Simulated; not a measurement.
An input:

```yaml
crystal:
  lattice:
    - [2.3627942641, 1.3641599044, 4.3438172314]
    - [-2.3627942641, 1.3641599044, 4.3438172314]
    - [0.0, -2.7283198088, 4.3438172314]
  atoms:
    - { symbol: Bi, position: [0.2307775109, 0.2307775109, 0.2307775109] }
    - { symbol: Bi, position: [0.7692224891, 0.7692224891, 0.7692224891] }
hamiltonian:
  xc: rpbe
  pseudopotentials:
    kind: paw
    paw:
      Bi: "pseudopotentials/Bi.paw"
basis:
  ecutwfc: 420
  fft_grid_basis: typed
kpoints:
  mp_grid: { grid: [14, 14, 14], shift: [0, 0, 0] }
magnetization:
  spin_polarized: false
scf:
  occupations: { method: fermi_dirac, width: 0.1 }
output:
  stress: true
```

Output

```
Engine: dft, x86_64-unknown-linux-gnu
Pseudopotentials: kind: paw
Pseudopotential: Bi, paw, valence charge 15, recommended cutoff 420 eV (normal) 
Functional definition: RPBE
  parameter kappa = 0.804
  parameter beta = 0.06672455060314922
  exchange = rpbe_x(kappa = kappa, mu = beta*pi^2/3)
  correlation = pbe_c(beta = beta)
Crystal: 2 atoms, lattice volume = 84.007 Å³
Basis set: ecut = 420 eV, 1617 PW (Γ)
Bands: 19, of which v1, the nominal top of the filled ones, is band 15 counted from 1 (14 counted from 0)
Symmetry: 12 space group operations
Space group: R-3m (ITA 166), of the structure as read, at distance tolerance 4.4e-5 Å
k-points: 288 of 2744
Non-local potential: Bi, projectors of the file, l = 0: 2, l = 1: 2, l = 2: 2, l = 3: 2
PAW form: soft (Blöchl's): semilocal exchange-correlation on the pseudo side does not see the compensation charge
PAW frozen core: Bi, regenerated for the run's functional, and the local potential with it (the file was generated under x = pbe(κ = 0.804, μ = 0.2195149727645171), c = pbe(β = 0.06672455060314922))
PAW one-centre angular grid: Bi, 590 points (default); XC on 64 Gauss nodes
Initial density: superposition of atomic densities (neutral atoms: chi_scale 0, normalization atom), corrected by the library's trained network
Initial wavefunctions: pseudopotential atomic-orbital guess
Functional: x = rpbe, c = pbe(β = 0.06672455060314922)
SCF iter   1: F=—  HF=-24824.208394 eV  |F-HF|=—  |Δ(HF+E_count)|=         —  Δρ=2.11e-3  dr2=3.05e-3  ethr=1.77e-3  ⟨swp⟩=6.1  Hψ=28110  notcnv=0
SCF iter   2: F=—  HF=-24824.207910 eV  |F-HF|=—  |Δ(HF+E_count)|=   4.84e-4  Δρ=1.07e-3  dr2=9.45e-4  ethr=1.02e-5  ⟨swp⟩=2.3  Hψ=12109  notcnv=0
SCF iter   3: F=—  HF=-24824.208310 eV  |F-HF|=—  |Δ(HF+E_count)|=   4.00e-4  Δρ=4.15e-4  dr2=2.59e-4  ethr=3.15e-6  ⟨swp⟩=3.0  Hψ=10005  notcnv=0
SCF iter   4: F=—  HF=-24824.208392 eV  |F-HF|=—  |Δ(HF+E_count)|=   8.16e-5  Δρ=1.24e-4  dr2=3.00e-5  ethr=8.64e-7  ⟨swp⟩=2.0  Hψ=6918  notcnv=0
SCF iter   5: F=—  HF=-24824.208407 eV  |F-HF|=—  |Δ(HF+E_count)|=   1.52e-5  Δρ=4.39e-5  dr2=2.98e-6  ethr=1.00e-7  ⟨swp⟩=2.0  Hψ=6915  notcnv=0
SCF iter   6: F=—  HF=-24824.208410 eV  |F-HF|=—  |Δ(HF+E_count)|=   3.43e-6  Δρ=1.34e-5  dr2=3.57e-7  ethr=9.93e-9  ⟨swp⟩=2.0  Hψ=7042  notcnv=0
SCF iter   7: F=-24824.208411 eV  HF=-24824.208411 eV  |F-HF|=9.29e-8  |Δ(HF+E_count)|=   6.53e-7  Δρ=6.13e-6  dr2=8.60e-8  ethr=3.33e-10  ⟨swp⟩=5.2  Hψ=20431  notcnv=0
SCF 1 converged in 7 iterations: F = -24824.208411 eV  dr2 = 8.60e-8
SCF converged after 7 iterations
Free energy (F): -24824.208411 eV
Harris-Foulkes:  -24824.208411 eV  (|F-HF|=9.29e-8)
Internal energy: -24824.196803 eV  (E = F + TS)
E sigma→0 (E₀):  -24824.202607 eV
Entropy (-TS):   -0.011608 eV (-5.804 meV/atom)
Fermi energy:    7.549629 eV
--- Per-component energies (eV) ---
  E_band       = -280.374847
  E_kinetic    = 601.055399
  E_local      = -3385.178441  (includes V_loc(G=0)·N_el)
  E_nonlocal   = 1118.596140
  E_hartree    = 1121.050007
  E_xc         = -300.849010
  E_vxc        = -285.187459  (∫ρ·V_xc dr)
  E_paw        = -21357.642362  (= ΣΔE_a)
  E_vpaw       = -571.757718  (= ΣTr[D̂ρ^β])
  E_aug_tail   = -0.000821  (compensation charges beyond the density's cutoff)
  E_ewald      = -2621.343499
  E_core_change = 0.115784  (= ΣΔE_core)
  E_smearing   = -0.011608  (= −TS)
  E_closure    = -0.000000  (closes the sum)
  Σ components = -24824.208411   (vs F -24824.208411, Δ=0.00e0)
--- Stress (GPa, compression-positive) ---
       -2.547845      -0.000000      -0.000000
       -0.000000      -2.547845      -0.000000
       -0.000000      -0.000000      -1.926384
  P = ⅓ Tr σ = -2.3407 GPa (-23.407 kbar)
```

Cost: a run of the RPBE equation of state behind this (2 atoms in its input) took 3.5 s (wall time) on 4 threads (processor not recorded). The program was a development build.
